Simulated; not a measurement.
**TeO₂, relaxed from a CdCl2-type start to space group Fm-3m (read at 0.02 Å): a workflow**

Computed with an electronic-structure code (plane waves, PAW, 420 eV cutoff): PBEsol, scalar-relativistic, no spin polarisation, Γ-centred 10×10×10 mesh, 0.05 eV Gaussian smearing. The datasets are the program's generated set soft_2.

The start was a prototype's sites filled with these elements. The Crystallography Open Database lists the compound in space groups Pbca, P41212, so this is a trial structure.

Starting cell:

```
Te O
1.0
     1.72963    0.99860    5.22933
    -1.72963    0.99860    5.22933
     0.00000   -1.99721    5.22933
Te O
1 2
Direct
  0.00000 0.00000 0.00000
  0.25200 0.25200 0.25200
  0.74800 0.74800 0.74800
```

The runs in order:

| run | level | k-mesh | kind | V (Å³/atom) | P (GPa) | E − E(final) (meV/atom) | gap on the mesh (eV) |
| --- | --- | --- | --- | --- | --- | --- | --- |
| 1 | PBEsol | 10×10×10 | cell and atoms relaxed | 12.57 | 0.0 | 0.0 | 0.72 |
| 2 | PBEsol | 10×10×10 | cell and atoms relaxed | 12.57 | 0.0 | 0.0 | 0.72 |

The final structure (symmetry read at 0.01 Å). The structure is cubic, space group Fm-3m (No. 225). Conventional cell: a = 5.323 Å, b = 5.323 Å, c = 5.323 Å, α = 90.00°, β = 90.00°, γ = 90.00°. Te (site symmetry m-3m) has 8 O at 2.30 to 2.31 Å as nearest neighbours. O (site symmetry -43m) has 4 Te at 2.30 to 2.31 Å as nearest neighbours. (Shells end 15 % past the nearest neighbour.)

```tsv
atom	site	symmetry	x	y	z
Te	4a	m-3m	0.0000	0.0000	0.0000
O	8c	-43m	0.7500	0.2500	0.7500
```

- At the final geometry the gap, band path included, is 0.72 eV.
- The equation of state gives B0 = 177 GPa and B0′ = 4.6.
- The elastic tensor is positive definite (smallest eigenvalue 48 GPa).
- Against the elements' standard states, run alike and uncorrected, the formation energy is -0.79 eV/atom.
- The runs in the table took roughly 3 core-minutes.

**What lies behind the numbers.**

Within 0.6 eV of the edges the projected states are 78 % O 2p at the top of the valence band and 72 % Te 5p at the bottom of the conduction band. 

Semilocal functionals underestimate band gaps, commonly by a third or more. For elements this heavy, spin–orbit coupling would shift levels and gaps; it isn't included here.
